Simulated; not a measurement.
Input

```yaml
crystal:
  lattice:
    - [5.7078300414, 0.0, 0.0]
    - [-2.8539150207, 4.9431258164, 0.0]
    - [0.0, 0.0, 3.3730674172]
  atoms:
    - { symbol: Sb, position: [0.0, 0.0, 1.0] }
    - { symbol: Sb, position: [0.3333333333, 0.6666666667, 0.5] }
    - { symbol: Sb, position: [0.6666666667, 0.3333333333, 0.5] }
hamiltonian:
  xc: blyp
  pseudopotentials:
    kind: paw
    paw:
      Sb: "pseudopotentials/Sb.paw"
basis:
  ecutwfc: 420
  fft_grid_basis: typed
kpoints:
  mp_grid: { grid: [7, 7, 11], shift: [0, 0, 0] }
magnetization:
  spin_polarized: false
scf:
  occupations: { method: fermi_dirac, width: 0.1 }
  lower_state_search: "off"
output:
  stress: true
  write_density: true
  write_potential: true
  elf: true
  volumetric_format: npy
```

and its output:

```
Engine: dft, aarch64-unknown-linux-gnu
Pseudopotentials: kind: paw
Pseudopotential: Sb, paw, valence charge 15, recommended cutoff 420 eV (normal) 
Functional definition: BLYP
  parameter beta = 0.0042
  parameter a = 0.04918
  parameter b = 0.132
  parameter c = 0.2533
  parameter d = 0.349
  exchange = b88_x(beta = beta)
  correlation = lyp_c(a = a, b = b, c = c, d = d)
Crystal: 3 atoms, lattice volume = 95.169 Å³
Basis set: ecut = 420 eV, 1847 PW (Γ), exchange–correlation on 80×80×48 points (8 copies of the dense FFT grid, shifted against one another)
Bands: 27, of which v1, the nominal top of the filled ones, is band 23 counted from 1 (22 counted from 0)
Symmetry: 24 space group operations
Space group: P6/mmm (ITA 191), of the structure as read, at distance tolerance 4.6e-5 Å
k-points: 48 of 539
Non-local potential: Sb, projectors of the file, l = 0: 2, l = 1: 2, l = 2: 2, l = 3: 2
PAW form: soft (Blöchl's): semilocal exchange-correlation on the pseudo side does not see the compensation charge
PAW frozen core: Sb, regenerated for the run's functional, and the local potential with it (the file was generated under x = pbe(κ = 0.804, μ = 0.2195149727645171), c = pbe(β = 0.06672455060314922))
PAW one-centre angular grid: Sb, 590 points (default); XC on 64 Gauss nodes
Initial density: superposition of atomic densities (neutral atoms: chi_scale 0, normalization atom), corrected by the library's trained network
Initial wavefunctions: pseudopotential atomic-orbital guess
Functional: x = b88, c = lyp
SCF iter   1: F=—  HF=-19502.471029 eV  |F-HF|=—  |Δ(HF+E_count)|=         —  Δρ=6.68e-3  dr2=4.71e-2  ethr=1.77e-3  ⟨swp⟩=6.4  Hψ=5504  notcnv=0
SCF iter   2: F=—  HF=-19502.460889 eV  |F-HF|=—  |Δ(HF+E_count)|=   1.01e-2  Δρ=4.32e-3  dr2=1.95e-2  ethr=1.05e-4  ⟨swp⟩=1.6  Hψ=1728  notcnv=0
SCF iter   3: F=—  HF=-19502.456571 eV  |F-HF|=—  |Δ(HF+E_count)|=   4.32e-3  Δρ=1.01e-3  dr2=1.07e-3  ethr=4.33e-5  ⟨swp⟩=2.3  Hψ=1630  notcnv=0
SCF iter   4: F=—  HF=-19502.456426 eV  |F-HF|=—  |Δ(HF+E_count)|=   1.45e-4  Δρ=2.49e-4  dr2=7.96e-5  ethr=2.38e-6  ⟨swp⟩=2.0  Hψ=2388  notcnv=0
SCF iter   5: F=—  HF=-19502.456452 eV  |F-HF|=—  |Δ(HF+E_count)|=   2.63e-5  Δρ=7.43e-5  dr2=4.51e-6  ethr=1.77e-7  ⟨swp⟩=2.0  Hψ=1669  notcnv=0
SCF iter   6: F=—  HF=-19502.456459 eV  |F-HF|=—  |Δ(HF+E_count)|=   7.28e-6  Δρ=2.31e-5  dr2=6.77e-7  ethr=1.00e-8  ⟨swp⟩=2.0  Hψ=1914  notcnv=0
SCF iter   7: F=-19502.456460 eV  HF=-19502.456460 eV  |F-HF|=4.62e-8  |Δ(HF+E_count)|=   8.98e-7  Δρ=1.08e-5  dr2=8.19e-8  ethr=2.22e-10  ⟨swp⟩=7.0  Hψ=8901  notcnv=0
SCF 1 converged in 7 iterations: F = -19502.456460 eV  dr2 = 8.19e-8
SCF converged after 7 iterations
Free energy (F): -19502.456460 eV
Harris-Foulkes:  -19502.456460 eV  (|F-HF|=4.62e-8)
Internal energy: -19502.366221 eV  (E = F + TS)
E sigma→0 (E₀):  -19502.411340 eV
Entropy (-TS):   -0.090240 eV (-30.080 meV/atom)
Fermi energy:    9.570426 eV
--- Per-component energies (eV) ---
  E_band       = -516.431010
  E_kinetic    = 618.563374
  E_local      = -4702.197479  (includes V_loc(G=0)·N_el)
  E_nonlocal   = 1073.056214
  E_hartree    = 2119.666658
  E_xc         = -408.010314
  E_vxc        = -278.143303  (∫ρ·V_xc dr)
  E_paw        = -13775.912049  (= ΣΔE_a)
  E_vpaw       = -1467.025452  (= ΣTr[D̂ρ^β])
  E_aug_tail   = -0.000005  (compensation charges beyond the density's cutoff)
  E_ewald      = -4427.318670
  E_core_change = -0.213950  (= ΣΔE_core)
  E_smearing   = -0.090240  (= −TS)
  E_closure    = -0.000000  (closes the sum)
  Σ components = -19502.456460   (vs F -19502.456460, Δ=0.00e0)
--- Stress (GPa, compression-positive) ---
       -1.650339       0.000000       0.000000
        0.000000      -1.650339       0.000000
        0.000000       0.000000      -1.507517
  P = ⅓ Tr σ = -1.6027 GPa (-16.027 kbar)
--- Band table (eV; the first three rows and the last of 48) ---
  k-point 0: bands = ["-19.6172", "-19.5939", "-19.5939", "-19.5823", "-19.5644", "-19.5644", "-19.5629", "-19.5629", "-19.5503", "-19.5503", "-19.5453", "-19.5008", "-19.5008", "-19.4964", "-19.4964", "-2.1793", "1.1466", "1.3569", "6.3853", "6.3853", "6.6448", "6.6448", "11.0804", "13.5828", "13.5828", "14.0476", "14.0483"]
  k-point 1: bands = ["-19.6118", "-19.5938", "-19.5938", "-19.5768", "-19.5664", "-19.5664", "-19.5631", "-19.5631", "-19.5516", "-19.5516", "-19.5399", "-19.5003", "-19.5003", "-19.4977", "-19.4977", "-2.0796", "1.2101", "1.4472", "6.4713", "6.4713", "6.7523", "6.7523", "10.1539", "13.2355", "13.2548", "13.5078", "13.5078"]
  k-point 2: bands = ["-19.5975", "-19.5933", "-19.5933", "-19.5716", "-19.5716", "-19.5639", "-19.5639", "-19.5621", "-19.5550", "-19.5550", "-19.5254", "-19.5012", "-19.5012", "-19.4992", "-19.4992", "-1.7843", "1.3779", "1.7111", "6.7188", "6.7188", "7.0719", "7.0719", "8.5554", "11.6056", "11.6709", "13.1934", "13.1934"]
  k-point 47: bands = ["-19.6099", "-19.5893", "-19.5870", "-19.5799", "-19.5777", "-19.5747", "-19.5647", "-19.5434", "-19.5321", "-19.5279", "-19.5121", "-19.5110", "-19.4988", "-19.4980", "-19.4774", "0.9276", "1.4362", "1.4543", "5.3537", "5.7885", "6.2467", "8.8237", "9.1849", "10.2764", "10.3264", "10.9092", "13.1748"]
```

Time and hardware: the BLYP equation of state behind this (3 atoms in its input) took 4.7 s of wall time on 2 threads of Arm Neoverse V1. The host was shared, and the program was a development build.
